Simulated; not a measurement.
**CoF2, rutile type: one geometry, two states**

Aim: solve CoF2, rutile type (a known structure type filled with other elements, at an estimated volume) from each of its saved states, at one geometry and mesh, and see which is lowest and how they differ.

Method: DFT, PBE, with U_eff = 3.91 eV on Co d, plane waves, PAW.

## 1. The cell

Symmetry: P4_2/mnm, No. 136, tetragonal system. Conventional cell: a = 4.742 Å, b = 4.742 Å, c = 3.117 Å, α = 90.00°, β = 90.00°, γ = 90.00°. Co (site symmetry mmm) has 6 F at 2.04 Å as nearest neighbours. F (site symmetry m2m) is surrounded by 3 Co at 2.04 Å.

Symmetry-reduced, conventional setting; the input below types the cell that was run:

```cif
data_structure
_symmetry_space_group_name_H-M 'P4_2/mnm'
_symmetry_Int_Tables_number 136
_cell_length_a 4.7423
_cell_length_b 4.7423
_cell_length_c 3.1174
_cell_angle_alpha 90.000
_cell_angle_beta 90.000
_cell_angle_gamma 90.000
_cell_volume 70.11
loop_
_atom_site_label
_atom_site_type_symbol
_atom_site_symmetry_multiplicity
_atom_site_Wyckoff_symbol
_atom_site_fract_x
_atom_site_fract_y
_atom_site_fract_z
_atom_site_occupancy
Co1 Co 2 a 0.00000 0.00000 0.00000 1
F1 F 4 f 0.30400 0.30400 0.00000 1
```

The states: A, Co1 up, Co2 down (collinear spin); B, Co1 down, Co2 down (collinear spin). Each run reads its own saved solution as saved_state.

## 2. Run from state A

Contents of input.yaml:

```yaml
crystal:
  lattice:
    - [4.74229164, 0.0, 0.0]
    - [0.0, 4.74229164, 0.0]
    - [0.0, 0.0, 3.11735336]
  atoms:
    - { symbol: Co, position: [0.0, 0.0, 0.0], spin: 3.0 }
    - { symbol: Co, position: [0.5, 0.5, 0.5], spin: -3.0 }
    - { symbol: F, position: [0.304, 0.304, 0.0] }
    - { symbol: F, position: [0.696, 0.696, 0.0] }
    - { symbol: F, position: [0.804, 0.196, 0.5] }
    - { symbol: F, position: [0.196, 0.804, 0.5] }
kpoints:
  mp_grid: { grid: [4, 4, 6], shift: [0.0, 0.0, 0.0] }
  band_path:
    path:
      - [0.0, 0.0, 0.0]
      - [0.0, 0.5, 0.0]
      - [0.5, 0.5, 0.0]
      - [0.0, 0.0, 0.0]
      - [0.0, 0.0, 0.5]
      - [0.0, 0.5, 0.5]
      - [0.5, 0.5, 0.5]
      - [0.0, 0.0, 0.5]
    npoints: 7
magnetization:
  spin_polarized: true
scf:
  occupations: { method: fermi_dirac, width: 0.072 }
  lower_state_search: "off"
  max_iter: 200
hamiltonian:
  pseudopotentials: { kind: paw }
  xc: pbe
  hubbard:
    projectors: all-electron-ortho-atomic
    sites: [{ species: Co, l: d, u_eff: 3.91 }]
basis:
  ecutwfc: 420
  fft_grid_basis: typed
output:
  forces: true
  stress: true
  eigenvalues: true
  bader: true
  populations: true
  elf: true
  write_potential: true
  volumetric_format: npy
  dos:
    e_range: [-12, 8]
    de: 0.05
    projected: { site_lists: { Co: [Co], F: [F] } }
checkpoint:
  read: saved_state
```

## 4. Run from state B

input.yaml: that of step 2 with these lines changed.

```diff
@@ -6,4 +6,4 @@
   atoms:
-    - { symbol: Co, position: [0.0, 0.0, 0.0], spin: 3.0 }
-    - { symbol: Co, position: [0.5, 0.5, 0.5], spin: -3.0 }
+    - { symbol: Co, position: [0.0, 0.0, 0.0], spin: -0.65 }
+    - { symbol: Co, position: [0.5, 0.5, 0.5], spin: -0.65 }
     - { symbol: F, position: [0.304, 0.304, 0.0] }
@@ -12,15 +12,5 @@
     - { symbol: F, position: [0.196, 0.804, 0.5] }
+  symmetry: { detect: false, time_reversal: true }
 kpoints:
   mp_grid: { grid: [4, 4, 6], shift: [0.0, 0.0, 0.0] }
-  band_path:
-    path:
-      - [0.0, 0.0, 0.0]
-      - [0.0, 0.5, 0.0]
-      - [0.5, 0.5, 0.0]
-      - [0.0, 0.0, 0.0]
-      - [0.0, 0.0, 0.5]
-      - [0.0, 0.5, 0.5]
-      - [0.5, 0.5, 0.5]
-      - [0.0, 0.0, 0.5]
-    npoints: 7
 magnetization:
```

(Steps that only read results are left out.)

Q: Predict the outcome of this session. Wanted: for each run, free energy; largest site moment; size of the net moment; gap; pressure; largest force.

**Answer**, as computed:

```tsv
state	free energy (meV/atom)	largest site moment (μB)	size of the net moment (μB/cell)	gap (eV)	pressure (GPa)	largest force (eV/Å)	SCF cycles
A	0.0	2.61	0.00	3.83	6.3	0.13	12
B	6.7	2.63	6.00	3.76	6.6	0.12	15
```

State A lies lowest, 6.7 meV per atom under state B. Gaps that take in a band path and gaps read on the mesh alone aren't sampled alike. Every run converged, so convergence alone does not show that a state is the lowest.

Limits of this run: gaps of Fe, Co and Ni magnets can come out low on these datasets.

Time and hardware: of two timed runs behind this (inputs of 6 atoms), the shorter needed 63 s of wall time and the longer 80 s, on 2 threads (processor not recorded). The program was a development build.
